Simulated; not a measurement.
# FeCl₂, a known structure type with other elements, at an estimated volume

```
CELL_PARAMETERS angstrom
3.57324 0.00000 0.00000
-1.78662 3.09452 0.00000
0.00000 0.00000 5.89231
ATOMIC_POSITIONS crystal
Fe 0.00000 0.00000 0.00000
Cl 0.66670 0.33330 0.23810
Cl 0.33330 0.66670 0.76190
```

Method: r2SCAN, no spin polarisation; PAW, plane waves to 500 eV, 8×8×5 Γ-centred mesh, fermi-dirac occupations (width 0.1 eV), atoms fixed.

- Forces: The largest is on Cl2 (and as large on other atoms): 1.61 eV/Å, components (0.00, 0.00, -1.61). It makes 56° with the line to a nearest neighbour, Fe1 at 2.49 Å.
- Contacts: Fe–Cl at 2.49 Å: least valence density 0.27 e/Å³ and ELF 0.06 there. These are pseudo-fields; inside the PAW spheres they differ from the all-electron ones.
- Electronic structure: The gap on the k mesh is 1.52 eV; the mesh may miss the band edges, so the true gap of this level can be smaller.
- Charges: Bader charges in e: Fe +1.11, Cl -0.56. In the mean Fe gives up most and Cl takes most.
- Formation energy: -0.53 eV an atom against the elements' usual phases (free molecules for gases, crystals otherwise, with no correction for O₂ or N₂), so it is bound against them; other compounds may still compete. Relaxing would lower it.
- Stress: The pressure is -10.5 GPa (compression positive), so with the atoms held at these fractions the cell would first shrink; the forces are large, so a full relaxation may end otherwise.
- Band edges: Within 0.7 eV of the edges, the states project mainly on Fe d (94 %) below the gap and on Fe d (80 %) and Cl p (18 %) above it.

Origin: a known structure type with other elements, at an estimated volume, so it need not be a known compound. Caveats: no spin polarisation, so a magnetic state may lie lower; an odd or shifted mesh can miss the band edges, so this level's true gap may be smaller; atoms or cell far from equilibrium.

The run behind this (3 atoms in its input) took 21 s on one thread (processor not recorded). The program was a development build.
